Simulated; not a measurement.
ZrAs under compression: one row to predict

The cell was reached from a generator's guess, though it ends in a space group that the Crystallography Open Database lists for this formula.

Computed with an electronic-structure code, DFT PBE, scalar-relativistic, plane waves, PAW. The final run on the 4-atom cell used 420 eV, a Γ-centred 12×12×8 mesh, 0.10 eV smearing and no spin polarisation.

```cif
data_structure
_symmetry_space_group_name_H-M 'P6_3/mmc'
_symmetry_Int_Tables_number 194
_cell_length_a 3.8145
_cell_length_b 3.8145
_cell_length_c 6.6646
_cell_angle_alpha 90.000
_cell_angle_beta 90.000
_cell_angle_gamma 120.000
_cell_volume 83.98
loop_
_atom_site_label
_atom_site_type_symbol
_atom_site_symmetry_multiplicity
_atom_site_Wyckoff_symbol
_atom_site_fract_x
_atom_site_fract_y
_atom_site_fract_z
_atom_site_occupancy
Zr1 Zr 2 a 0.00000 0.00000 0.00000 1
As1 As 2 d 0.33333 0.66667 0.75000 1
```

The cell was set to several volumes, with shape and atoms relaxed at each where symmetry leaves them free. Pressure is positive in compression, and energies count from the lowest row. No row has a gap on its mesh.

```csv
row,V (Å³/atom),P (GPa),ΔE (meV/atom)
1,18.476,18.51,132.0
2,19.105,?,?
3,19.735,7.91,29.6
4,20.365,3.67,7.1
5,20.995,0.02,0.0
6,21.625,-3.10,6.3
7,22.255,-5.76,23.9
8,23.094,-8.69,62.3
```

Question: Find B = −V·ΔP/ΔV from rows 4 and 6 and from rows 1 and 3, and from the two its slope B′ and its value B0 at zero pressure.

Answer: Rows 4 and 6 give −(20.365 + 21.625)/2 × (-3.10 − (3.67))/(21.625 − 20.365) = 112.8 GPa at a mean pressure of 0.28 GPa. Rows 1 and 3 give −(18.476 + 19.735)/2 × (7.91 − (18.51))/(19.735 − 18.476) = 160.9 GPa at a mean pressure of 13.21 GPa. So B′ = (160.9 − 112.8)/(13.21 − (0.28)) = 3.72 and B0 = 112.8 − 3.72 × (0.28) = 111.8 GPa. A third-order Birch–Murnaghan fit to all the energies gives B0 = 112.3 GPa and B′ = 4.1.

Question: Estimate the pressure and energy of row 2.

Answer: From row 5, V0 = 20.995 × (1 + (0.02)/111.8) = 20.999 Å³/atom. Murnaghan's form P = (B0/B′)·[(V0/V)^B′ − 1] gives (111.8/3.72) × [(20.999/19.105)^3.72 − 1] = 12.66 GPa; the computed pressure is 12.84 GPa, so the estimate is off by -0.18 GPa. The work of compression from row 3, with the mean of the two pressures, gives ΔE = 29.6 + (12.66 + 7.91)/2 × (19.735 − 19.105)/160.2 × 1000 = 70.0 meV/atom (1 eV/Å³ = 160.2 GPa); the computed value is 70.3 meV/atom.

All volumes keep the k mesh of the relaxed cell. A later test with randomly moved atoms came back to the same energy, though modes that don't fit the test's cell weren't probed.

Wall times with 4 atoms in the input, where recorded: PBE cell relaxation, 16 s; PBE fixed-volume relaxation (7 runs), 27 to 38 s each. They ran on one thread of Intel Xeon 6975P-C (Granite Rapids). Launch command: `dft run input.yaml --threads 1 --pin off --max-ram 3072MiB --backend cpu --events-out ev --progress --plain --runs-dir out`. Each time covers all that its run computed. The hosts were shared, so the times are rough. The program was a development build.
